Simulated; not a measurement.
A WS2 bilayer, stacking AA, relaxed with r2SCAN+rVV10: 4 runs in a PAW code, each a calculation of independent-particle optics. In-plane lattice: a = 3.169 Å, b = 3.169 Å, γ = 120.0°; thickness between the outer nuclei 9.98 Å. W has 6 S at 2.41 Å; S has 3 W at 2.41 Å. (Calculated; spin-unpolarised; the phase may be known or hypothetical.)

```yaml
crystal:
  lattice:
    - [3.16886, 0.00000, 0.00000]
    - [-1.58443, 2.74432, 0.00000]
    - [0.00000, 0.00000, 43.90014]
  atoms:
    - { symbol: W, position: [0.33333, 0.66667, 0.24088] }
    - { symbol: S, position: [0.66667, 0.33333, 0.27649] }
    - { symbol: S, position: [0.66667, 0.33333, 0.20529] }
    - { symbol: W, position: [0.33333, 0.66667, 0.39693] }
    - { symbol: S, position: [0.66667, 0.33333, 0.43253] }
    - { symbol: S, position: [0.66667, 0.33333, 0.36133] }
```
Periodic in the plane only; c spans the vacuum.

On meshes this coarse, single peaks can be features of the mesh. No local fields, no excitons; the zone sum runs over the cells of the mesh, and ε∞ includes the bands left out of the spectrum. Up to four peaks are listed, those above 15 % of the tallest and inside the complete range; the four can differ from row to row. Rows marked drawn have settings drawn at random (some not listed).

```csv
functional,k mesh,broadening (eV),scissors (eV),range (eV),settings,direct gap on the mesh before scissors (eV),ε∞ xx,ε∞ yy,ε∞ zz,complete up to (eV),tallest peaks of mean ε₂ (eV)
PBE,12×12×1,0.1,0.00,0–13,chosen,1.84,4.74,4.74,3.00,13.0,2.90 3.20 4.20 4.60
LDA,12×12×1,0.1,0.00,0–13,chosen,1.82,4.84,4.84,3.06,13.0,2.95 3.20 4.10 4.60
PBE,12×12×1,0.1,0.49 (to HSE06),0–13,chosen,1.84,4.33,4.33,2.87,13.0,3.40 3.70 4.70 5.10
```

Problem. Estimate from these rows what the further settings give.

| functional | k mesh | broadening (eV) | scissors (eV) | range (eV) | settings |
| --- | --- | --- | --- | --- | --- |
| LDA | 6×6×1 | 0.05 | 0.30 | 0–15 | drawn |

Solution.
```json
{"functional": "LDA", "k mesh": "6×6×1", "broadening (eV)": "0.05", "scissors (eV)": "0.30", "range (eV)": "0–15", "settings": "drawn", "direct gap on the mesh before scissors (eV)": "1.81", "ε∞ xx": "4.56", "ε∞ yy": "4.56", "ε∞ zz": "2.97", "complete up to (eV)": "15.0", "tallest peaks of mean ε₂ (eV)": "3.00 3.10 3.25 3.50"}
```

A sheet's ε refers to the whole height of the cell: ε − 1 falls as one over that height, zz lacks the depolarisation, and means are over the plane.

The fundamental gap is indirect (1.65 eV with PBE on 12×12×1); the table holds the direct one.

No spin-orbit coupling is included; it can move band edges with weight on the heavy atoms by tenths of an eV.

Timing: 4 timed runs behind this (inputs of 6 atoms) took 54 s to 2.4 min of wall time each, on 4 threads of Intel Xeon Platinum 8488C (Sapphire Rapids). Launch command: `dft run input.yaml --threads 4 --pin off --max-ram 5529MiB --backend cpu --events-out ev --progress --plain --runs-dir out`. The hosts were shared with other jobs. The program was a development build.
